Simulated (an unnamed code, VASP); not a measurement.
Given: the input of a run of the unnamed code on MgTe2.

File input.yaml:

```yaml
crystal:
  lattice:
    - [4.68694, 0.0, 0.0]
    - [0.0, 4.68694, 0.0]
    - [0.0, 0.0, 4.17283]
  atoms:
    - { symbol: Mg, position: [0.5, 0.5, 0.5] }
    - { symbol: Te, position: [0.0, 0.5, 0.0] }
    - { symbol: Te, position: [0.5, 0.0, 0.0] }
hamiltonian:
  xc: r2scan
  pseudopotentials: { kind: paw_fr }
magnetization:
  noncollinear: true
  spin_orbit: true
kpoints:
  mp_grid: { grid: [5, 5, 5] }
  band_path:
    path:
      - [[0.0, 0.0, 0.0], [0.0, 0.5, 0.0], [0.5, 0.5, 0.0], [0.0, 0.0, 0.0], [0.0, 0.0, 0.5], [0.0, 0.5, 0.5], [0.5, 0.5, 0.5], [0.0, 0.0, 0.5]]
      - [[0.0, 0.5, 0.0], [0.0, 0.5, 0.5]]
      - [[0.5, 0.5, 0.0], [0.5, 0.5, 0.5]]
    npoints: 14
scf:
  occupations: { method: fermi_dirac, width: 0.05 }
  n_extra_bands: 7
output:
  forces: true
  stress: true
  eigenvalues: true
  fatbands: true
```

Potentials or basis: unnamed-code PAW.

Launch:

```console
$ dft run input.yaml --threads 2 --pin off --max-ram 5632MiB --backend cpu --events-out ev --progress --plain --runs-dir out
```

Problem. Set up the same calculation for VASP 6.6.1. Potentials there: VASP PAW PBE potentials, release 64 (Mg, Te).

Solution. As run (the cutoff follows the program's own potentials):

File INCAR:

```
SYSTEM = MgTe2
PREC     = Accurate       ! precision mode
ENCUT    = 520            ! plane-wave cutoff, eV
EDIFF    = 1E-6           ! SCF threshold, eV
ISMEAR   = -1             ! smearing method
SIGMA    = 0.05           ! smearing width, eV
LREAL    = .False.        ! projectors in reciprocal space
LASPH    = .True.         ! aspherical terms in the spheres
NELM     = 80             ! most SCF steps
ALGO     = Normal         ! electronic algorithm
ISIF     = 2              ! what is computed and relaxed
LWAVE    = .False.        ! write WAVECAR
LCHARG   = .False.        ! write CHGCAR
MAGMOM   = 0 0 0 0 0 0 0 0 0 ! initial moments
LORBIT   = 11             ! projections on sites
LSORBIT  = .True.         ! spin-orbit coupling
GGA_COMPAT= .False.      
METAGGA  = R2SCAN         ! meta-GGA
LMIXTAU  = .True.       
NBANDS   = 27             ! bands
```

File KPOINTS:

```
regular mesh
0
Gamma
  5 5 5
  0 0 0
```

File POSCAR:

```
MgTe2
1.0
    4.6869400000      0.0000000000      0.0000000000
    0.0000000000      4.6869400000      0.0000000000
    0.0000000000      0.0000000000      4.1728300000
Mg Te
1 2
Direct
    0.5000000000      0.5000000000      0.5000000000
    0.0000000000      0.5000000000      0.0000000000
    0.5000000000      0.0000000000      0.0000000000
```

KPOINTS_OPT

```
path GXMGZRAZ,XR,MA
20
line-mode
reciprocal
 0.0000000000  0.0000000000  0.0000000000  G
 0.0000000000  0.5000000000  0.0000000000  X

 0.0000000000  0.5000000000  0.0000000000  X
 0.5000000000  0.5000000000  0.0000000000  M

 0.5000000000  0.5000000000  0.0000000000  M
 0.0000000000  0.0000000000  0.0000000000  G

 0.0000000000  0.0000000000  0.0000000000  G
 0.0000000000  0.0000000000  0.5000000000  Z

 0.0000000000  0.0000000000  0.5000000000  Z
 0.0000000000  0.5000000000  0.5000000000  R

 0.0000000000  0.5000000000  0.5000000000  R
 0.5000000000  0.5000000000  0.5000000000  A

 0.5000000000  0.5000000000  0.5000000000  A
 0.0000000000  0.0000000000  0.5000000000  Z

 0.0000000000  0.5000000000  0.0000000000  X
 0.0000000000  0.5000000000  0.5000000000  R

 0.5000000000  0.5000000000  0.0000000000  M
 0.5000000000  0.5000000000  0.5000000000  A
```

Potentials or basis: VASP PAW PBE potentials, release 64 (Mg, Te).

Command:

```sh
$ cat potpaw_PBE.64/Mg/POTCAR potpaw_PBE.64/Te/POTCAR > POTCAR
$ mpirun -np 1 vasp_ncl > vasp.out
```

Both were run:

|  | VASP | unnamed code | unnamed code less VASP |
| --- | --- | --- | --- |
| gap on the k mesh at the Fermi level (eV) | none | none | - |
| pressure (GPa) | -0.4 | -0.3 | +0.09 |
| largest component of the traceless stress (GPa) | 0.49 | 0.46 | -0.025 |

A gap of «none» marks a metal or a gap that the smearing closes. With one functional, cell and mesh, what is left measures potentials, basis and numerics. The two sets of potentials don't hold the same shells in valence.

Caveats: the PAW data sets were made with another functional, which shifts forces and pressure a little (VASP); the PAW data sets come from PBE, with cores solved anew for the run's functional, which leaves a small shift of forces and pressure (unnamed code).

Cost of the runs:

|  | unnamed code | VASP |
| --- | --- | --- |
| wall time | 128 s | not given |
| run on | 2 threads | 1 core |
| processor | Arm Neoverse V2 | AMD EPYC 9R14 (Zen 4) |
| launch command | `dft run input.yaml --threads 2 --pin off --max-ram 5632MiB --backend cpu --events-out ev --progress --plain --runs-dir out` | `mpirun -np 1 vasp_ncl > vasp.out` |

Each time is that of a single run on a host shared with other jobs, which can slow it. A time includes anything else that the run computed. The unnamed code was a development build. These times show the scale of the cost.
